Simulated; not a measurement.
# HfTiO4: the band gap up the ladder of functionals

The task here is to estimate one member of a computed series from the others.

Code: an electronic-structure code. PAW datasets, plane waves. These are computed values for a spin-unpolarised cell that may be hypothetical; none is a measurement.

**The cell**

The cell was relaxed beforehand with r2SCAN.

The symmetry is P4/mmm (No. 123, tetragonal); a = 3.489 Å, c = 4.938 Å in the conventional setting, 10.02 Å³ an atom. Hf has 8 O at 2.16 Å; O has 2 Ti at 2.11 Å and 2 Hf at 2.16 Å and 1 O at 2.39 Å; Ti has 8 O at 2.11 Å.

The structure in full:

```
CELL_PARAMETERS angstrom
3.48930 0.00000 0.00000
0.00000 3.48930 0.00000
0.00000 0.00000 4.93787
ATOMIC_POSITIONS crystal
Hf 0.00000 0.00000 0.00000
O 0.00000 0.50000 0.74184
O 0.00000 0.50000 0.25816
Ti 0.50000 0.50000 0.50000
O 0.50000 0.00000 0.25816
O 0.50000 0.00000 0.74184
```

Set-up of the first run:

Input file input.yaml:

```yaml
crystal:
  lattice:
    - [3.489300621, 0.0, 0.0]
    - [0.0, 3.489300621, 0.0]
    - [0.0, 0.0, 4.9378727436]
  atoms:
    - { symbol: Hf, position: [0.0, 0.0, 0.0] }
    - { symbol: O, position: [0.0, 0.5, 0.7418350304] }
    - { symbol: O, position: [0.0, 0.5, 0.2581649696] }
    - { symbol: Ti, position: [0.5, 0.5, 0.5] }
    - { symbol: O, position: [0.5, 0.0, 0.2581649696] }
    - { symbol: O, position: [0.5, 0.0, 0.7418350304] }
kpoints:
  mp_grid: { grid: [8, 8, 6] }
  band_path:
    path:
      - [[0.0, 0.0, 0.0], [-1.024222064837e-52, 0.5, 0.0], [0.5, 0.5, 0.0], [0.0, 0.0, 0.0], [0.0, 0.0, 0.5], [-1.024222064837e-52, 0.5, 0.5], [0.5, 0.5, 0.5], [0.0, 0.0, 0.5]]
      - [[-1.024222064837e-52, 0.5, 0.0], [-1.024222064837e-52, 0.5, 0.5]]
      - [[0.5, 0.5, 0.0], [0.5, 0.5, 0.5]]
    npoints: 10
hamiltonian:
  xc: pbe
scf:
  occupations: { method: fermi_dirac, width: 0.02 }
  n_extra_bands: 5
output:
  forces: true
  stress: true
  eigenvalues: true
```

The run is started by

```bash
$ dft run input.yaml --threads 4 --pin off --max-ram 6451MiB --backend cpu --events-out ev --progress --plain --runs-dir out
```

Steps of the session up to this table: PBE bands along the symmetry lines; r2SCAN; HSE06 at the same geometry; PBE+SOC at the same geometry; Single point with PBE0.

One table of the session follows, with a row left open; its other results are not shown here.

| level | gap (eV) |
| --- | --- |
| PBE | 1.39 |
| r2SCAN | 1.71 |
| HSE06 | 2.78 |
| PBE+SOC | 1.39 |
| PBE0 | ? |

**Question.** Estimate the row for PBE0.

**Answer.** gap (eV): 3.51. In the column «gap (eV)» it is the highest.

Meshes: PBE 8×8×6, r2SCAN 8×8×6, HSE06 4×4×4, PBE+SOC 8×8×6, PBE0 4×4×4

PBE+SOC gives the least gap, 1.39 eV, and PBE0 the largest, 3.51 eV. PBE reaches 50 % of the HSE06 value, and r2SCAN 62 %. PBE0 lies 0.73 eV above HSE06, which differs from it by screening the long-range exchange.

Caveats from the session: Warnings in the runs' records: stress scf threshold loose, stress exchange threshold loose.

Timing: 5 timed runs behind this (inputs of 6 atoms) needed 3.5 to 39 s of wall time each (median 21 s), on 4 threads of Arm Neoverse V2. Of these: PBE band structure, 3.5 s; r2SCAN single point, 6.5 s; PBE0 single point, 38 s; HSE06 single point, 39 s. Each time covers all that its run computed. The hosts were shared, and the program was a development build.
